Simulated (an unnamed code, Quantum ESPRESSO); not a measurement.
# honeycomb ZnO, layer by layer, part 6 of 7

Wanted: polarisability and band edges of honeycomb ZnO, layer by layer.

Quantum ESPRESSO 7.5; plane-wave DFT, PBEsol, GBRV ultrasoft pseudopotentials; geometry by the unnamed code with PAW datasets.

So far. Step 13 (Potential by pp.x, 2 layers): The slope in the vacuum is 0.100 eV/Å for an applied 0.10 V/Å, as it should be. Step 14 (Bands along a path, 2 layers: no field): Along this path the valence top lies at Γ and the conduction bottom at Γ.

**16. Geometry from the unnamed code, 3 layers**

Level of this step: plane-wave DFT, PBE-D3(BJ), unnamed-code PAW (unnamed code).

System of this step: honeycomb ZnO, 3 layers, AA' stacking. The cell holds 6 atoms: 3 O and 3 Zn. Cell: a = 3.290 Å, b = 3.290 Å, c = 23.600 Å, α = 90.0°, β = 90.0°, γ = 120.0°. It derives from ZnO. Vacuum lies along c.

File input.yaml:

```yaml
crystal:
  lattice:
    - [3.29, 0.0, 0.0]
    - [-1.645, 2.8492235785, 0.0]
    - [0.0, 0.0, 23.6]
  atoms:
    - { symbol: O, position: [0.6666666667, 0.3333333333, 0.3601694915] }
    - { symbol: Zn, position: [0.3333333333, 0.6666666667, 0.3601694915] }
    - { symbol: O, position: [0.3333333333, 0.6666666667, 0.5] }
    - { symbol: Zn, position: [0.6666666667, 0.3333333333, 0.5] }
    - { symbol: O, position: [0.6666666667, 0.3333333333, 0.6398305085] }
    - { symbol: Zn, position: [0.3333333333, 0.6666666667, 0.6398305085] }
kpoints:
  mp_grid: { grid: [12, 12, 1] }
hamiltonian:
  xc: pbe
  dispersion: d3bj
scf:
  occupations: { method: fermi_dirac, width: 0.05 }
  convergence: { dr2_threshold: 1.0e-08 }
efield:
  axis: 3
  dipole_correction: true
  ramp_position: 0.97
  ramp_width: 0.04
relax:
  f_tol: 0.01
  cell: { fix: [c, alpha, beta] }
output:
  write_potential: true
  write_density: true
  volumetric_format: npy
```

Run with:

```bash
dft run input.yaml --threads 4 --pin off --max-ram 8192MiB --backend cpu --events-out ev --progress --plain --runs-dir out
```

Numbers of over 12 decimals in the logs are rounded to 6 here.

Log:

```text
[...]
Crystal: 6 atoms, lattice volume = 221.225 Å³
Basis set: ecut = 420 eV, 4375 PW (Γ), exchange–correlation on 48×48×320 points (8 copies of the dense FFT grid, shifted against one another)
Bands: 33, of which v1, the nominal top of the filled ones, is band 27 counted from 1 (26 counted from 0)
Symmetry: 6 space group operations
k-points: 19 of 144 (time reversal used)
[...]
SCF iter   1: F=—  HF=-11660.214883 eV  |F-HF|=—  |Δ(HF+E_count)|=         —  Δρ=2.50e-3  dr2=9.93e-3  ethr=1.77e-3  p=-0.000 e·Å  D=-5.05e-5 V/Å  ΔV_dip=0.00 eV  dr2_dipole=1.85e-8  V_vac-E_F(+/−)=4.74/4.73 eV  ⟨swp⟩=7.5  Hψ=3111  notcnv=0
[...]
SCF iter   8: F=-11660.217131 eV  HF=-11660.217131 eV  |F-HF|=9.52e-9  |Δ(HF+E_count)|=   1.89e-7  Δρ=2.10e-6  dr2=6.24e-9  ethr=1.85e-11  p=0.000 e·Å  D=5.73e-6 V/Å  ΔV_dip=-0.00 eV  dr2_dipole=2.57e-12  V_vac-E_F(+/−)=4.59/4.59 eV  ⟨swp⟩=6.9  Hψ=4545  notcnv=0
SCF 1 converged in 8 iterations: F = -11660.217131 eV  dr2 = 6.24e-9
[...]
relax step   1: F+E_penalty+E_count = -11660.21713070 eV  Δ(F+E_penalty+E_count) = +0.000e0 eV  max|allowed force component| = 2.109e-1 eV/Å  Δτ_max = 0.0000 Å  P = -0.829 GPa  Ω = 221.225 Å³  fix = [c, alpha, beta]  reactions: c -1.224 GPa  (8 SCF iters, accepted)
Crystal: 6 atoms, lattice volume = 220.523 Å³
[...]
SCF iter   9: F=-11660.323146 eV  HF=-11660.323146 eV  |F-HF|=6.07e-9  |Δ(HF+E_count)|=   2.47e-8  Δρ=2.86e-6  dr2=9.32e-9  ethr=1.85e-11  p=0.000 e·Å  D=1.12e-6 V/Å  ΔV_dip=-0.00 eV  dr2_dipole=8.25e-15  V_vac-E_F(+/−)=4.65/4.65 eV  ⟨swp⟩=7.0  Hψ=4454  notcnv=0
SCF 2 converged in 9 iterations: F = -11660.323146 eV  dr2 = 9.32e-9
[...]
relax step   2: F+E_penalty+E_count = -11660.32314645 eV  Δ(F+E_penalty+E_count) = -1.060e-1 eV  max|allowed force component| = 1.909e-1 eV/Å  Δτ_max = 0.1948 Å  P = -0.495 GPa  Ω = 220.523 Å³  energy of the carried Pulay correction = +9.342e-4 eV  fix = [c, alpha, beta]  reactions: c -1.336 GPa  (9 SCF iters, accepted)
Crystal: 6 atoms, lattice volume = 220.426 Å³
Basis set: ecut = 420 eV, 4363 PW (Γ), exchange–correlation on 48×48×320 points (8 copies of the dense FFT grid, shifted against one another)
[...]
SCF iter  10: F=-11660.441976 eV  HF=-11660.441976 eV  |F-HF|=3.57e-10  |Δ(HF+E_count)|=   7.16e-9  Δρ=1.15e-6  dr2=1.91e-9  ethr=1.85e-11  p=-0.000 e·Å  D=-1.11e-7 V/Å  ΔV_dip=0.00 eV  dr2_dipole=1.19e-14  V_vac-E_F(+/−)=4.66/4.66 eV  ⟨swp⟩=8.0  Hψ=4104  notcnv=0
SCF 3 converged in 10 iterations: F = -11660.441976 eV  dr2 = 1.91e-9
relax step   3: F+E_penalty+E_count = -11660.44197625 eV  Δ(F+E_penalty+E_count) = -1.188e-1 eV  max|allowed force component| = 1.977e-1 eV/Å  Δτ_max = 0.1949 Å  P = -0.199 GPa  Ω = 220.426 Å³  energy of the carried Pulay correction = +1.063e-3 eV  fix = [c, alpha, beta]  reactions: c -1.376 GPa  (10 SCF iters, accepted)
[... from here on, the SCF cycles and remarks between the steps are left out ...]
relax step   4: F+E_penalty+E_count = -11660.56813745 eV  Δ(F+E_penalty+E_count) = -1.262e-1 eV  max|allowed force component| = 1.957e-1 eV/Å  Δτ_max = 0.1950 Å  P = +0.155 GPa  Ω = 220.838 Å³  energy of the carried Pulay correction = +5.143e-4 eV  fix = [c, alpha, beta]  reactions: c -1.259 GPa  (10 SCF iters, accepted)
relax step   5: F+E_penalty+E_count = -11660.68258667 eV  Δ(F+E_penalty+E_count) = -1.144e-1 eV  max|allowed force component| = 1.621e-1 eV/Å  Δτ_max = 0.1950 Å  P = -0.842 GPa  Ω = 227.477 Å³  energy of the carried Pulay correction = -8.186e-3 eV  fix = [c, alpha, beta]  reactions: c -1.192 GPa  (9 SCF iters, accepted)
relax step   6: F+E_penalty+E_count = -11660.74950316 eV  Δ(F+E_penalty+E_count) = -6.692e-2 eV  max|allowed force component| = 5.531e-2 eV/Å  Δτ_max = 0.1947 Å  P = +0.467 GPa  Ω = 227.392 Å³  energy of the carried Pulay correction = -8.076e-3 eV  fix = [c, alpha, beta]  reactions: c +0.060 GPa  (10 SCF iters, accepted)
relax step   7: F+E_penalty+E_count = -11660.75094282 eV  Δ(F+E_penalty+E_count) = -1.440e-3 eV  max|allowed force component| = 2.541e-2 eV/Å  Δτ_max = 0.0126 Å  P = -0.046 GPa  Ω = 229.839 Å³  energy of the carried Pulay correction = -1.122e-2 eV  fix = [c, alpha, beta]  reactions: c -0.051 GPa  (8 SCF iters, accepted)
relax step   8: F+E_penalty+E_count = -11660.75131368 eV  Δ(F+E_penalty+E_count) = -3.709e-4 eV  max|allowed force component| = 1.395e-2 eV/Å  Δτ_max = 0.0053 Å  P = -0.034 GPa  Ω = 229.648 Å³  energy of the carried Pulay correction = -1.098e-2 eV  fix = [c, alpha, beta]  reactions: c -0.073 GPa  (6 SCF iters, accepted)
relax step   9: F+E_penalty+E_count = -11660.75135830 eV  Δ(F+E_penalty+E_count) = -4.462e-5 eV  max|allowed force component| = 3.347e-4 eV/Å  Δτ_max = 0.0030 Å  P = -0.019 GPa  Ω = 229.644 Å³  energy of the carried Pulay correction = -1.097e-2 eV  fix = [c, alpha, beta]  reactions: c -0.056 GPa  (6 SCF iters, accepted)
relax step  10: F+E_penalty+E_count = -11660.76512398 eV  Δ(F+E_penalty+E_count) = -1.377e-2 eV  max|allowed force component| = 5.803e-4 eV/Å  Δτ_max = 0.0000 Å  P = +0.073 GPa  Ω = 229.644 Å³  fix = [c, alpha, beta]  reactions: c -0.004 GPa  stress off target by 1.11e-1 GPa on what of the cell is left free  SCF on the basis re-selected at this cell (its energy is not comparable with the rows above)  (8 SCF iters)
relax step  11: F+E_penalty+E_count = -11660.76470775 eV  Δ(F+E_penalty+E_count) = +4.162e-4 eV  max|allowed force component| = 9.368e-4 eV/Å  Δτ_max = 0.0034 Å  P = +0.001 GPa  Ω = 230.080 Å³  energy of the carried Pulay correction = -5.767e-4 eV  fix = [c, alpha, beta]  reactions: c -0.005 GPa  (7 SCF iters, accepted)
[...]
SCF iter   7: F=-11660.765300 eV  HF=-11660.765300 eV  |F-HF|=7.64e-10  |Δ(HF+E_count)|=   9.59e-7  Δρ=5.68e-7  dr2=6.99e-10  ethr=1.00e-12  p=0.000 e·Å  D=5.80e-7 V/Å  ΔV_dip=-0.00 eV  dr2_dipole=5.52e-13  V_vac-E_F(+/−)=4.77/4.77 eV  ⟨swp⟩=7.4  Hψ=4195  notcnv=0
SCF 12 converged in 7 iterations: F = -11660.765300 eV  dr2 = 6.99e-10
relax step  12: F+E_penalty+E_count = -11660.76529952 eV  Δ(F+E_penalty+E_count) = -5.918e-4 eV  max|allowed force component| = 1.004e-3 eV/Å  Δτ_max = 0.0000 Å  P = +0.003 GPa  Ω = 230.080 Å³  fix = [c, alpha, beta]  reactions: c -0.005 GPa  stress off target by 7.06e-3 GPa on what of the cell is left free  SCF on the basis re-selected at this cell (its energy is not comparable with the rows above)  (7 SCF iters)
[...]
SCF converged after 7 iterations
[...]
Free energy (F): -11660.765300 eV
[...]
Internal energy: -11660.765299 eV  (E = F + TS)
E sigma→0 (E₀):  -11660.765299 eV
Entropy (-TS):   -0.000000 eV (-0.000 meV/atom)
Fermi energy:    -0.856040 eV
Dipole field:    D = -0.000000 V/Å  (p = -0.000000 e·Å, saw-weighted, corrected)
Work function:   Φ+ = 4.7666 eV   Φ− = 4.7665 eV
[...]
--- Forces (eV/Å), atoms counted from 1 ---
  atom   1  O      0.00000000     0.00000000    -0.00009580
  atom   2  Zn     0.00000000    -0.00000000     0.00099988
  atom   3  O      0.00000000     0.00000000     0.00000485
  atom   4  Zn     0.00000000     0.00000000    -0.00000399
  atom   5  O      0.00000000     0.00000000     0.00009972
  atom   6  Zn     0.00000000    -0.00000000    -0.00100436
  max |Σ_I F_I| component: 3.07e-7 eV/Å
--- Stress (GPa, compression-positive) ---
        0.007062       0.000000       0.000000
        0.000000       0.007062       0.000000
        0.000000       0.000000      -0.005463
  P = ⅓ Tr σ = 0.0029 GPa (0.029 kbar)
--- Band table (eV; the first three rows and the last of 19) ---
  k-point 0: bands = [... 23 lower, -1.6681, -1.6681, -1.5537, -1.5537, -0.2173, 1.0886, 2.6723, 3.7532, ... 2 higher]
  k-point 1: bands = [... 23 lower, -1.9347, -1.8132, -1.7754, -1.6479, 0.2355, 1.3100, 2.8309, 3.9010, ... 2 higher]
  k-point 2: bands = [... 23 lower, -2.3838, -2.0680, -2.0382, -1.9086, 1.0766, 1.8457, 3.2076, 4.3248, ... 2 higher]
  k-point 18: bands = [... 23 lower, -4.4197, -2.7052, -2.5828, -1.9475, 5.5108, 5.5225, 6.1040, 6.4201, ... 2 higher]
--- Relaxed structure (10 steps of the walk, 10 accepted, 2 SCFs on fresh bases) ---
[...]
cell:  # Å, volume = 230.0796 Å³
    - [3.355195, 2.412699528474059e-18, 0]
    - [-1.677597, 2.905684, 0]
    - [0, 0, 23.6]
  atoms:
    - { symbol: O, position: [0.666667, 0.333333, 0.399505] }
    - { symbol: Zn, position: [0.333333, 0.666667, 0.401773] }
    - { symbol: O, position: [0.333333, 0.666667, 0.500000] }
    - { symbol: Zn, position: [0.666667, 0.333333, 0.500000] }
    - { symbol: O, position: [0.666667, 0.333333, 0.600495] }
    - { symbol: Zn, position: [0.333333, 0.666667, 0.598227] }
```

It took 44 s on 4 threads of Arm Neoverse V1, shared host; peak memory 0.55 GiB.

Step by step:

```csv
step,energy less that of the first step (eV),largest force component (eV/Å),pressure (GPa),volume (Å³)
1,0.0000,0.2109,-0.83,221.23
2,-0.1060,0.1909,-0.49,220.52
3,-0.2248,0.1977,-0.20,220.43
4,-0.3510,0.1957,0.15,220.84
5,-0.4655,0.1621,-0.84,227.48
6,-0.5324,0.0553,0.47,227.39
7,-0.5338,0.0254,-0.05,229.84
8,-0.5342,0.0140,-0.03,229.65
9,-0.5342,0.0003,-0.02,229.64
10*,-0.5480,0.0006,0.07,229.64
11,-0.5476,0.0009,0.00,230.08
12*,-0.5482,0.0010,0.00,230.08
```

Relaxation steps marked * repeat the geometry before them on a plane-wave basis chosen anew for their cell, so energy and pressure can jump there.

Forces are held to the 6 operations that the run works with; a distortion that breaks them can't arise in this run.

```csv
cell as run,before,after,change
a (Å),3.290,3.355,+2.0 %
b (Å),3.290,3.355,+2.0 %
```

The atoms that moved most (Å, along periodic axes as changes of fractional coordinates times the final cell, across vacuum about the mean position):

```csv
atom,dx,dy,dz,length
Zn2,0.000,0.000,0.982,0.982
Zn6,0.000,0.000,-0.982,0.982
O5,0.000,0.000,-0.928,0.928
O1,0.000,0.000,0.928,0.928
```

The relaxed structure:

```xyz
6
Lattice="3.3552 0.0000 0.0000 -1.6776 2.9057 0.0000 0.0000 0.0000 23.6000" Properties=species:S:1:pos:R:3
O     1.6776    0.9686    9.4283
Zn    0.0000    1.9371    9.4818
O     0.0000    1.9371   11.8000
Zn    1.6776    0.9686   11.8000
O     1.6776    0.9686   14.1717
Zn    0.0000    1.9371   14.1182
```

This step gave:

| Quantity | Value |
| --- | --- |
| free energy | -11660.7653 eV |
| Fermi energy | -0.8560 eV |
| gap by band count | 1.336 eV |
| dipole along the normal | -4.47e-7 e·Å |
| vacuum level at the upper face over a Fermi level inside the gap | 4.767 eV |
| vacuum level at the lower face over a Fermi level inside the gap | 4.767 eV |

**17. SCF with pw.x, 3 layers: no field**

Level of this step: plane-wave DFT, PBEsol, GBRV ultrasoft pseudopotentials (Quantum ESPRESSO 7.5).

File n3.f0.in:

```
&control
  prefix = 'n3.f0'
  outdir = './out'
  pseudo_dir = './pseudo'
  calculation = 'scf'
  tprnfor = .true.
  tefield = .true.
  dipfield = .true.
/
&system
  ibrav = 0
  nat = 6
  ntyp = 2
  ecutwfc = 40
  ecutrho = 200
  occupations = 'smearing'
  smearing = 'fd'
  degauss = 0.004
  edir = 3
  emaxpos = 0.97
  eopreg = 0.04
  eamp = 0.0
  nbnd = 43
/
&electrons
  conv_thr = 1e-09
  mixing_beta = 0.4
  electron_maxstep = 120
  mixing_mode = 'plain'
/
ATOMIC_SPECIES
  O   15.9990  o_pbesol_v1.2.uspp.F.UPF
  Zn  65.3800  zn_pbesol_v1.uspp.F.UPF
CELL_PARAMETERS angstrom
  3.35519499621276 0.00000000000000 0.00000000000000
  -1.67759749810638 2.90568410137068 0.00000000000000
  0.00000000000000 0.00000000000000 23.60000000000000
ATOMIC_POSITIONS crystal
  O   0.666666666667 0.333333333333 0.399504669573
  Zn  0.333333333333 0.666666666667 0.401773088168
  O   0.333333333333 0.666666666667 0.499999989834
  Zn  0.666666666667 0.333333333333 0.500000007710
  O   0.666666666667 0.333333333333 0.600495324691
  Zn  0.333333333333 0.666666666667 0.598226920023
K_POINTS automatic
  12 12 1 0 0 0
```

Run with:

```bash
OMP_NUM_THREADS=1 mpirun -n 4 pw.x -nk 4 -in n3.f0.in > n3.f0.out
```

Log:

```text
[banner, memory and clock lines left out]
Program PWSCF v.7.5 starts
[...]
number of electrons       =        78.00
     number of Kohn-Sham states=           43
     kinetic-energy cutoff     =      40.0000  Ry
     charge density cutoff     =     200.0000  Ry
[...]
number of k points=    74  Fermi-Dirac smearing, width (Ry)=  0.0040
[...]
Dense  grid:    74271 G-vectors     FFT dimensions: (  30,  30, 216)
[...]
negative rho (up, down):  9.618E-04 0.000E+00
[...]
Starting wfcs are   51 randomized atomic wfcs
[...]
negative rho (up, down):  8.697E-04 0.000E+00
[...]
estimated scf accuracy    <       1.35448965 Ry
[...]
negative rho (up, down):  8.792E-04 0.000E+00
[...]
estimated scf accuracy    <       0.18123613 Ry
[...]
negative rho (up, down):  9.246E-04 0.000E+00
[...]
estimated scf accuracy    <       0.01591324 Ry
[...]
negative rho (up, down):  9.956E-04 0.000E+00
[...]
estimated scf accuracy    <       0.00381666 Ry
[...]
negative rho (up, down):  9.902E-04 0.000E+00
[...]
estimated scf accuracy    <       0.00040592 Ry
[...]
negative rho (up, down):  9.872E-04 0.000E+00
[...]
estimated scf accuracy    <       0.00002520 Ry
[...]
negative rho (up, down):  9.887E-04 0.000E+00
[...]
estimated scf accuracy    <       0.00000386 Ry
[...]
negative rho (up, down):  9.896E-04 0.000E+00
[...]
estimated scf accuracy    <       0.00000130 Ry
[...]
negative rho (up, down):  9.904E-04 0.000E+00
[...]
estimated scf accuracy    <       0.00000011 Ry
[...]
negative rho (up, down):  9.911E-04 0.000E+00
[...]
estimated scf accuracy    <       0.00000007 Ry
[...]
negative rho (up, down):  9.915E-04 0.000E+00
[...]
Total length         42.8136 bohr
[...]
estimated scf accuracy    <       0.00000001 Ry
[...]
negative rho (up, down):  9.923E-04 0.000E+00
[...]
Computed dipole along edir(3) :
        Dipole               -0.0000 Ry au,         -0.0000 Debye
        Dipole field         -0.0000 Ry au,
        Potential amp.        0.0000 Ry
        Total length         42.8136 bohr
[...]
the Fermi energy is    -0.4955 ev
!    total energy              =   -1480.54272766 Ry
     estimated scf accuracy    <          5.6E-10 Ry
     smearing contrib. (-TS)   =      -0.00000002 Ry
     internal energy E=F+TS    =   -1480.54272765 Ry
[...]
one-electron contribution =   -9585.87673564 Ry
     hartree contribution      =    4796.53734934 Ry
     xc contribution           =    -146.98014546 Ry
     ewald contribution        =    3455.77680411 Ry
     electric field correction =       0.00000000 Ry
     convergence has been achieved in  12 iterations
     negative rho (up, down):  9.923E-04 0.000E+00
[...]
Total force =     0.007666     Total SCF correction =     0.000032
[...]
```

This step gave:

| Property | Result |
| --- | --- |
| free energy | -20143.8100 eV |
| Fermi energy | -0.4955 eV |
| dipole along the normal | 0 e·Å |
| valence top, on the run's zero | -1.183 eV |
| conduction bottom, on the run's zero | 0.1247 eV |
| gap by band count | 1.307 eV |

**18. Potential by pp.x, 3 layers**

File n3.f0.pot.in:

```
&inputpp
  prefix = 'n3.f0'
  outdir = './out'
  filplot = 'n3.f0.pot.dat'
  plot_num = 11
/
```

Run with:

```bash
OMP_NUM_THREADS=1 mpirun -n 4 pp.x -in n3.f0.pot.in > n3.f0.pot.out
```

Read from the output:

- slope of the potential above: 2.66e-5 eV/Å
- upper vacuum line continued to the top atoms, over the valence top: 5.573 eV
- slope of the potential below: -2.03e-5 eV/Å
- lower vacuum line continued to the bottom atoms, over the valence top: 5.573 eV
- vacuum level at the upper face over the valence top of the mesh: 5.573 eV
- vacuum level at the lower face over the valence top of the mesh: 5.573 eV

**19. Ground state, 3 layers: field 0.1 V/Å**

n3.f1.in, as its differences from the input of step 17:

```diff
@@ -1,3 +1,3 @@
 &control
-  prefix = 'n3.f0'
+  prefix = 'n3.f1'
   outdir = './out'
@@ -21,3 +21,3 @@
   eopreg = 0.04
-  eamp = 0.0
+  eamp = 0.00194469
   nbnd = 43
@@ -29,2 +29,3 @@
   mixing_mode = 'plain'
+  startingpot = 'file'
 /
```

Run with:

```bash
cp -r out/n3.f0.save out/n3.f1.save
OMP_NUM_THREADS=1 mpirun -n 4 pw.x -nk 4 -in n3.f1.in > n3.f1.out
```

Log:

```text
[banner, memory and clock lines left out]
Program PWSCF v.7.5 starts
[...]
number of electrons       =        78.00
     number of Kohn-Sham states=           43
     kinetic-energy cutoff     =      40.0000  Ry
     charge density cutoff     =     200.0000  Ry
[...]
number of k points=    74  Fermi-Dirac smearing, width (Ry)=  0.0040
[...]
Dense  grid:    74271 G-vectors     FFT dimensions: (  30,  30, 216)
[...]
The initial density is read from file :
[...]
negative rho (up, down):  9.923E-04 0.000E+00
[...]
Starting wfcs are   51 randomized atomic wfcs
[...]
negative rho (up, down):  9.913E-04 0.000E+00
[...]
estimated scf accuracy    <       0.00166372 Ry
[...]
negative rho (up, down):  9.915E-04 0.000E+00
[...]
estimated scf accuracy    <       0.00120840 Ry
[...]
negative rho (up, down):  9.916E-04 0.000E+00
[...]
estimated scf accuracy    <       0.00000404 Ry
[...]
negative rho (up, down):  9.918E-04 0.000E+00
[...]
estimated scf accuracy    <       0.00000039 Ry
[...]
negative rho (up, down):  9.918E-04 0.000E+00
[...]
estimated scf accuracy    <       0.00000005 Ry
[...]
negative rho (up, down):  9.919E-04 0.000E+00
[...]
estimated scf accuracy    <          9.6E-09 Ry
[...]
negative rho (up, down):  9.919E-04 0.000E+00
[...]
estimated scf accuracy    <          1.7E-09 Ry
[...]
negative rho (up, down):  9.919E-04 0.000E+00
[...]
Computed dipole along edir(3) :
        Dipole                0.0601 Ry au,          0.1528 Debye
        Dipole field          0.0005 Ry au,
        E field amplitude [Ha a.u.]:  1.9447E-03
        Potential amp.        0.1249 Ry
        Total length         42.8136 bohr
[...]
the Fermi energy is    -0.4744 ev
!    total energy              =   -1480.54284455 Ry
     estimated scf accuracy    <          1.5E-10 Ry
     smearing contrib. (-TS)   =      -0.00000002 Ry
     internal energy E=F+TS    =   -1480.54284453 Ry
[...]
one-electron contribution =   -9585.87404430 Ry
     hartree contribution      =    4796.53468917 Ry
     xc contribution           =    -146.98008896 Ry
     ewald contribution        =    3455.77680411 Ry
     electric field correction =      -0.00020453 Ry
     convergence has been achieved in   8 iterations
     negative rho (up, down):  9.919E-04 0.000E+00
[...]
Total force =     0.008616     Total SCF correction =     0.000039
[...]
```

This step gave:

```
free energy                          : -20143.8116 eV
Fermi energy                         : -0.4744 eV
dipole along the normal              : 0.03181 e·Å
valence top, on the run's zero       : -1.154 eV
conduction bottom, on the run's zero : 0.1399 eV
gap by band count                    : 1.294 eV
```

**20. Potential by pp.x, 3 layers**

File n3.f1.pot.in:

```
&inputpp
  prefix = 'n3.f1'
  outdir = './out'
  filplot = 'n3.f1.pot.dat'
  plot_num = 11
/
```

Run with:

```bash
OMP_NUM_THREADS=1 mpirun -n 4 pp.x -in n3.f1.pot.in > n3.f1.pot.out
```

This step gave:

| Item | Value |
| --- | --- |
| slope of the potential above | 0.1000 eV/Å |
| upper vacuum line continued to the top atoms, over the valence top | 5.504 eV |
| slope of the potential below | 0.09998 eV/Å |
| lower vacuum line continued to the bottom atoms, over the valence top | 5.620 eV |

The slope in the vacuum is 0.100 eV/Å for an applied 0.10 V/Å, as it should be.

[end of part 6 of 7]

[Logs are printed without paths, hosts, clocks, repeated set-up lines and the standing remarks that a program may print on its own settings, such as how far it seeks lower states.]

[Hosts, paths, dates, database ids (printed as entryN), source tags and the programs' standing remarks are cut or masked in the printed files.]

[Maps of the electrostatic potential energy from the unnamed code leave out the sawtooth potential of an applied field or a dipole correction, so their vacuum need not be flat; planar profiles and work functions include it.]
